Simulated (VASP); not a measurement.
Set up this calculation in VASP 6.6.1, as the native input.

```
Task                   : single point
Functional             : PBE
Potentials or basis    : VASP PAW PBE potentials, release 64 (Cd, S)
Cutoff                 : 520 eV
k mesh                 : 4 × 4 × 4
Occupations            : gaussian, width 0.1 eV
Spin                   : no spin polarisation
Dipole correction      : no
Further INCAR settings : ALGO = Normal; EDIFF = 1e-06; NBANDS = 33
```

The structure of CdS2 lies in POSCAR:

```
CdS2
1.0
    3.8446338624     -2.3558664505      0.0000000000
    3.8446338624      2.3558664505      0.0000000000
   -1.9918788410      0.0000000000      7.4986784880
Cd S
2 4
Direct
    0.7996000000      0.2004000000      0.2500000000
    0.2004000000      0.7996000000      0.7500000000
    0.1507000000      0.4433000000      0.0454000000
    0.5567000000      0.8493000000      0.4546000000
    0.8493000000      0.5567000000      0.9546000000
    0.4433000000      0.1507000000      0.5454000000
```

The cell was built by a generator and needn't be a form met in nature.

One way to write it, as run:

INCAR

```
ALGO = Normal ; EDIFF = 1E-6
ENCUT = 520 ; GGA = PE
ISIF = 2 ; ISMEAR = 0
LASPH = T ; LCHARG = T
LELF = T ; LREAL = F
LVHAR = T ; LWAVE = F
NBANDS = 33 ; NELM = 60
PREC = Accurate ; SIGMA = 0.1
```

KPOINTS

```
k-points
0
Gamma
  4 4 4
```

Potentials or basis: VASP PAW PBE potentials, release 64 (Cd, S).

Launch:

```sh
$ cat potpaw_PBE.64/Cd/POTCAR potpaw_PBE.64/S/POTCAR > POTCAR
$ mpirun -np 1 vasp_std > vasp.out
```

It gave:

The pressure is 99.6 GPa, the largest force is 90.485 eV/Å and the band gap on the k mesh is none (metal or under the smearing width).

Caveat: the k mesh is coarse (spacing up to 0.39 Å⁻¹), so the values aren't converged; the pressure on the cell as given is tens of GPa; forces of over 1 eV/Å show positions far from the minimum, so gaps and moduli don't describe the material at rest.

Wall time 110 s on 1 thread of Intel(R) Xeon(R) Platinum 8259CL CPU @ 2.50GHz (Skylake/Cascade Lake) (shared host), peak memory 0.3 GiB.
